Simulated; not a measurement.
Level of theory: DFT PBE, scalar-relativistic, plane waves, PAW. All cells share a 420 eV cutoff and Γ-centred k meshes spaced at most about 0.3 Å⁻¹ (about 0.25 or finer for metals, 2π included). Spin is collinear in cells that carry moments; the others ran without spin or lost their moments.

These are static total energies at zero pressure.

Two forms of In2WSe3 were relaxed alike.

A. (parallel moments up to 0.9 μB)

```yaml
crystal:
  lattice:
    - [7.64638, 0.00000, 0.00000]
    - [-3.82319, 6.62196, 0.00000]
    - [0.00000, 0.00000, 6.23248]
  atoms:
    - { symbol: In, position: [0.33333, 0.66667, 0.00000] }
    - { symbol: In, position: [0.33333, 0.66667, 0.50000] }
    - { symbol: In, position: [0.66667, 0.33333, 0.50000] }
    - { symbol: In, position: [0.66667, 0.33333, 0.00000] }
    - { symbol: Se, position: [0.72925, 0.00000, 0.75000] }
    - { symbol: Se, position: [0.00000, 0.27075, 0.25000] }
    - { symbol: Se, position: [0.27075, 0.00000, 0.25000] }
    - { symbol: Se, position: [0.72925, 0.72925, 0.25000] }
    - { symbol: Se, position: [0.27075, 0.27075, 0.75000] }
    - { symbol: Se, position: [0.00000, 0.72925, 0.75000] }
    - { symbol: W, position: [0.00000, 0.00000, 0.00000] }
    - { symbol: W, position: [0.00000, 0.00000, 0.50000] }
```

B. (no moments)

```yaml
crystal:
  lattice:
    - [3.54125, 0.00000, 0.00000]
    - [-1.77062, 3.06681, 0.00000]
    - [0.00000, 0.00000, 14.62581]
  atoms:
    - { symbol: In, position: [0.66667, 0.33333, 0.64002] }
    - { symbol: In, position: [0.33333, 0.66667, 0.35998] }
    - { symbol: W, position: [0.00000, 0.00000, 0.00000] }
    - { symbol: Se, position: [0.00000, 0.00000, 0.50000] }
    - { symbol: Se, position: [0.66667, 0.33333, 0.10837] }
    - { symbol: Se, position: [0.33333, 0.66667, 0.89163] }
```

Task: Which is lower in energy, and by how much?

Result: A is lower, by 15 meV/atom. A has In and W ordered on nickel arsenide sites, space group P6_3/mcm (No. 193), 26.3 Å³/atom and no gap on its mesh; B has space group P-3m1 (No. 164), 26.5 Å³/atom and no gap. Counting Se atoms around In and W (those within 1.25 times the shortest such distance or 1.15 times the sum of covalent radii, 1.27 where that leaves under three; the shortest distance is added where it exceeds 1.18 times the sum of covalent radii), A has In 6 from 3.2 Å, W 6 and B has In 3, W 6. Their magnetic states differ too, which can make part of the margin. In A, around In lie 2 In at 3.12 Å and 6 Se at 3.22 Å; Se is surrounded by 2 W at 2.59 Å and 4 In at 3.22 Å; W has 6 Se at 2.59 Å and 2 W at 3.12 Å. In B, around In lie 3 Se at 2.89 Å; W has 6 Se at 2.59 Å; around Se on a site of symmetry -3m lie 6 In at 2.89 Å and 6 Se at 3.54 Å; 1 more site not described. Both come from invented guesses. The lowest form computed isn't among them: it has space group P-6m2 (No. 187), 27.1 Å³/atom and lies 102 meV/atom below the best shown.

For metals, differences of a few meV/atom aren't resolved. Weakly bound directions are ill-defined at this level, which has no dispersion term (P-3m1), and this can change margins and order among such cells. These runs have no spin–orbit coupling, which can matter for W. The magnetic state reached may not be the lowest. Cells relaxed within their symmetry can be saddle points. Some structure types and database cells were kept out of the candidates from the start, so a known form may be missing.
